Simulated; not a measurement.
## A series in volume ratio on LaGa₂

All results are calculated. Plane-wave density functional theory, PAW datasets, Gaussian smearing 0.05 eV: equation of state, the given zero-pressure cell scaled in volume with shape and atoms relaxed.

The cell before it is scaled or strained (space group P6/mmm, No. 191):
```
CELL_PARAMETERS angstrom
4.26730 0.00000 0.00000
-2.13370 3.69560 0.00000
0.00000 0.00000 4.39300
ATOMIC_POSITIONS crystal
La 0.00000 0.00000 0.00000
Ga 0.33330 0.66670 0.50000
Ga 0.66670 0.33330 0.50000
```

Settings of every row: functional PBEsol; exact exchange fraction 0; fraction rule fixed; exchange screening 0 Å⁻¹; dispersion none; spin treatment none; moment partition spheres; spin axis none; wave cutoff 420 eV; k mesh 8x8x6.

Atom hubbard u: 0 on all atoms.

Limits: no spin-orbit coupling, which matters for these elements.

```
row  volume ratio  V (Å³/atom)  energy above given cell (meV per atom)  pressure (GPa)
  1          0.96       22.169                                    8.81            3.18
  2          0.98       22.631                                    2.14            1.51
  3             1       23.093                                       0           -0.01
  4          1.02       23.555                                       ?               ?
  5          1.04       24.017                                    7.87           -2.63
```

Question: what energy above given cell and pressure should row 4 give?

Worked fit of energy above given cell. Take u = (V_r/V)^(2/3) − 1 with V_r = 22.862 Å³ an atom, which is twice the finite (Eulerian) strain; such expansions in the strain, on which the Birch-Murnaghan equation of state is built, carry the rest volume and the bulk modulus. The shown rows have u = 0.02073, 0.00679, -0.00668, -0.03232. Least squares give energy above given cell = 0.523 + 154.97 × u + 11825.7 × u² meV per atom; a straight line predicts inner rows, each left out in turn, worse (root mean square 5.2 against 0.04 meV per atom). The rows lie off it by -0.01, 0.02, -0.02, 0.00. Its lowest point lies at u = -0.0066, or V = 23.09 Å³ an atom, and the curvature there gives the bulk modulus with shape and atoms relaxed, B = (4/9)(1 + u)² E″(u)/V = 72 GPa. The withheld row has u = -0.01971, so the fit gives 0.523 + 154.97 × (-0.01971) + 11825.7 × (-0.01971)² = 2.06 meV per atom.

The calculation gave 2.05 meV per atom. The fit lies 0.01 meV per atom (0.11 % of the column's range) above it, one unit of the last digit.

Worked fit of pressure. Take u = (V_r/V)^(2/3) − 1 with V_r = 22.862 Å³ an atom, which is twice the finite (Eulerian) strain; such expansions in the strain, on which the Birch-Murnaghan equation of state is built, carry the rest volume and the bulk modulus. The shown rows have u = 0.02073, 0.00679, -0.00668, -0.03232. Least squares give pressure = 0.732 + 112.62 × u + 266.2 × u² GPa; a straight line predicts inner rows, each left out in turn, worse (root mean square 0.12 against 0.003 GPa). All shown rows lie on it to the printed digit. The pressure vanishes at u = -0.0066, or V = 23.09 Å³ an atom, and there the bulk modulus with shape and atoms relaxed is B = −V dP/dV = (2/3)(1 + u) dP/du = 72.3 GPa. The withheld row has u = -0.01971, so the fit gives 0.732 + 112.62 × (-0.01971) + 266.2 × (-0.01971)² = -1.38 GPa.

The calculation gave -1.39 GPa. The fit lies 0.01 GPa (0.17 % of the column's range) above it, one unit of the last digit.

Cost: 5 of the runs behind this (PBEsol fixed-volume relaxation; inputs of 3 atoms) took 3.6 to 3.8 s of wall time each (median 3.7 s), on 4 threads of Arm Neoverse V1. Launch command: `dft run input.yaml --threads 4 --pin off --max-ram 6144MiB --backend cpu --events-out ev --progress --plain --runs-dir out`. The hosts were shared, and the program was a development build.
